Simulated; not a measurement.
Level of theory: DFT, PBE, PAW with the program's default frozen-core files, scalar-relativistic.

Fixed geometries (conventional cell, sites, source; prototypes and MP cells may be hypothetical) and settings:

Te2Os: Fm-3m, a = 6.54 Å, b = 6.54 Å, c = 6.54 Å, α = 90.00°, β = 90.00°, γ = 90.00°; Os 4a (0.000 0.000 0.000), Te 8c (0.250 0.750 0.750); fluorite type, relaxed by us; 10×10×10 k mesh, smearing 0.08 eV, no spin
Cu2Te: Fm-3m, a = 6.17 Å, b = 6.17 Å, c = 6.17 Å, α = 90.00°, β = 90.00°, γ = 90.00°; Te 4a (0.000 0.000 0.000), Cu 8c (0.250 0.750 0.750); fluorite type, relaxed by us; 9×9×9 k mesh, smearing 0.08 eV, no spin
Rb2Te: Fm-3m, a = 8.60 Å, b = 8.60 Å, c = 8.60 Å, α = 90.00°, β = 90.00°, γ = 90.00°; Te 4a (0.000 0.000 0.000), Rb 8c (0.250 0.750 0.750); fluorite type, relaxed by us; 8×8×8 k mesh, smearing 0.03 eV, no spin
Te2Ru: Fm-3m, a = 6.54 Å, b = 6.54 Å, c = 6.54 Å, α = 90.00°, β = 90.00°, γ = 90.00°; Ru 4a (0.000 0.000 0.000), Te 8c (0.250 0.750 0.750); fluorite type, relaxed by us; 10×10×10 k mesh, smearing 0.03 eV, no spin

Semilocal functionals give too small gaps and can close them; gaps under 0.4 eV may also close off the mesh.

No spin–orbit coupling, which matters for the heavy atoms here.

Question: Order by the Bader charge on Te, lowest value first.
A. Te2Ru (Fm-3m)
B. Te2Os (Fm-3m)
C. Rb2Te (Fm-3m)
D. Cu2Te (Fm-3m)

Answer: C (-1.48 e), D (-0.42 e), A (+0.06 e), B (+0.13 e).

Run times: 4 timed runs behind this (inputs of 3 atoms) took 21 to 31 s of wall time each, on one thread (processor not recorded). Launch command of the longest: `dft run input.yaml --threads 1 --pin off --max-ram 3072MiB --backend cpu --events-out ev --progress --plain --runs-dir out`. The program was a development build.
